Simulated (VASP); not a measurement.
# AlN: spectrum averaged over shifted meshes

AlN, F-43m (no. 216), 2 atoms in the cell. PBE, BSE with a model dielectric function, averaged over shifted meshes; PAW potentials Al_GW, N_GW (PBE set).

Shifts along each reciprocal axis: 2; k mesh of the G0W0 step: 4 × 4 × 4.

## Input

INCAR.step1:
```
PREC = Accurate ; ENCUT = 420
ISMEAR = 0 ; SIGMA = 0.02
EDIFF = 1E-8 ; LASPH = True
KPAR = 4 ; LWAVE = False
LCHARG = False ; LEPSILON = True
LRPA = True
```

INCAR.step2, as INCAR.step1 but for:
```
- LWAVE = False
- LEPSILON = True
- LRPA = True
+ LWAVE = True
```

INCAR.step3, as INCAR.step2 but for:
```
- EDIFF = 1E-8
+ EDIFF = 1E-7
+ ALGO = Exact
+ NELM = 1
+ LOPTICS = True
+ ISTART = 1
+ NBANDS = 64
+ NEDOS = 2000
```

INCAR.step4:
```
PREC = Accurate ; ENCUT = 420
ISMEAR = 0 ; SIGMA = 0.02
LASPH = True ; KPAR = 4
LWAVE = True ; LCHARG = False
ALGO = EVGW0 ; NELMGW = 1
ISTART = 1 ; NBANDS = 64
ENCUTGW = 120 ; NOMEGA = 96
OMEGAMAX = 20 ; NBANDSGW = 20
PRECFOCK = Fast
```

INCAR.step5:
```
PREC = Accurate ; ENCUT = 420
ISMEAR = 0 ; SIGMA = 0.02
EDIFF = 1E-7 ; LASPH = True
KPAR = 4 ; LWAVE = True
LCHARG = False ; LOPTICS = True
LPEAD = False ; ISYM = -1
NBANDS = 16
```

INCAR.step6:
```
PREC = Accurate ; ENCUT = 420
ISMEAR = 0 ; SIGMA = 0.02
EDIFF = 1E-7 ; LASPH = True
KPAR = 4 ; LWAVE = False
LCHARG = False ; ALGO = TDHF
NBANDS = 16 ; NBANDSO = 4
NBANDSV = 4 ; IBSE = 3
LHARTREE = True ; LADDER = True
LFXC = False ; LHFCALC = True
LMODELHF = True ; AEXX = 0.2329
HFSCREEN = 1.42 ; SCISSOR = 1.169
ENCUTGW = 120 ; PRECFOCK = Fast
ANTIRES = 0 ; OMEGAMAX = 25
CSHIFT = 0.15 ; NOMEGA = 1000
ISTART = 1 ; ISYM = -1
BSEPREC = High
```

KPOINTS.step1:
```
k-points
0
Gamma
  10 10 10
```

KPOINTS.step2:
```
k-points
0
Gamma
  4 4 4
```

KPOINTS.step5:
```
Shifted mesh
0
Gamma
  6 6 6
  0.000000 0.000000 0.000000
```

KPOINTS.step7:
```
Shifted mesh
0
Gamma
  6 6 6
  0.500000 0.000000 0.000000
```

KPOINTS.step9:
```
Shifted mesh
0
Gamma
  6 6 6
  0.500000 0.500000 0.000000
```

POSCAR:
```
AlN
1.0
    0.0000000000      2.1839935596      2.1839935596
    2.1839935596      0.0000000000      2.1839935596
    2.1839935596      2.1839935596      0.0000000000
Al N
1 1
Direct
    0.0000000000      0.0000000000      0.0000000000
    0.2500000000      0.2500000000      0.2500000000
```

Commands (each step's output is kept before the next begins):
```
cat potpaw_PBE.64/Al_GW/POTCAR potpaw_PBE.64/N_GW/POTCAR > POTCAR
cp INCAR.step1 INCAR
cp KPOINTS.step1 KPOINTS
mpirun -np 4 vasp_std > vasp.out
rm WAVECAR CHG
cp INCAR.step2 INCAR
cp KPOINTS.step2 KPOINTS
mpirun -np 4 vasp_std > vasp.out
cp INCAR.step3 INCAR
mpirun -np 4 vasp_std > vasp.out
cp INCAR.step4 INCAR
mpirun -np 4 vasp_std > vasp.out
rm W*.tmp WAVECAR CHG WAVEDER
cp INCAR.step5 INCAR
cp KPOINTS.step5 KPOINTS
mpirun -np 4 vasp_std > vasp.out
cp INCAR.step6 INCAR
mpirun -np 4 vasp_std > vasp.out
rm WAVECAR CHG WAVEDER
cp INCAR.step5 INCAR
cp KPOINTS.step7 KPOINTS
mpirun -np 4 vasp_std > vasp.out
cp INCAR.step6 INCAR
mpirun -np 4 vasp_std > vasp.out
rm WAVECAR CHG WAVEDER
cp INCAR.step5 INCAR
cp KPOINTS.step9 KPOINTS
mpirun -np 4 vasp_std > vasp.out
cp INCAR.step6 INCAR
mpirun -np 4 vasp_std > vasp.out
```

## Result

- ε at zero frequency, electronic: 4.71
- Refractive index at 633 nm: 2.23

One row for each shifted mesh, with its weight in the average:

| Settings | Weight | ε at zero frequency | Mean energy of the absorption, weighted by Im ε (eV) | Time (s) |
|---|---|---|---|---|
| shift 0/2 0/2 0/2 | 1 | 4.82 | 9.33 | 11 |
| shift 1/2 0/2 0/2 | 4 | 4.71 | 9.41 | 13 |
| shift 1/2 1/2 0/2 | 3 | 4.68 | 9.44 | 12 |

Dielectric function, mean of the diagonal:

| Energy (eV) | Real part | Imaginary part |
|---|---|---|
| 0.5 | 4.73 | 0.01 |
| 1.5 | 4.87 | 0.03 |
| 2.5 | 5.19 | 0.07 |
| 3.5 | 5.83 | 0.14 |
| 4.5 | 7.43 | 0.50 |
| 5.5 | 9.06 | 4.02 |
| 6.5 | 3.86 | 8.32 |
| 7.5 | 1.85 | 5.98 |
| 8.5 | 0.01 | 6.04 |
| 9.5 | 1.71 | 2.36 |
| 10.5 | 1.99 | 5.37 |
| 11.5 | -1.03 | 5.58 |
| 12.5 | -0.58 | 4.72 |
| 13.5 | -2.55 | 3.03 |
| 14.5 | -2.25 | 1.71 |
| 15.5 | -1.64 | 0.93 |
| 16.5 | -1.12 | 0.40 |
| 17.5 | -0.73 | 0.28 |
| 18.5 | -0.48 | 0.12 |
| 19.5 | -0.22 | 0.05 |

The mean energy covers the spectrum up to 20 eV.

AEXX = 0.2329 is one over the ε of the first step (4.3), and HFSCREEN = 1.42 comes from the density of valence electrons; SCISSOR = 1.169 eV is the gap of the G0W0 step less the Kohn-Sham gap.

Limits: The scissor comes from a small G0W0 step, so absolute energies aren't converged; the pairs hold 4 valence and 4 conduction bands, and what lies beyond is missing from ε; SCISSOR follows the smallest gap; the direct gap's correction is 1.50 eV, so direct excitations lie about 0.3 eV too low.

VASP 6.6.1 took 82 s on 4 cores (Intel Xeon 6975P-C (Granite Rapids)), a shared host.
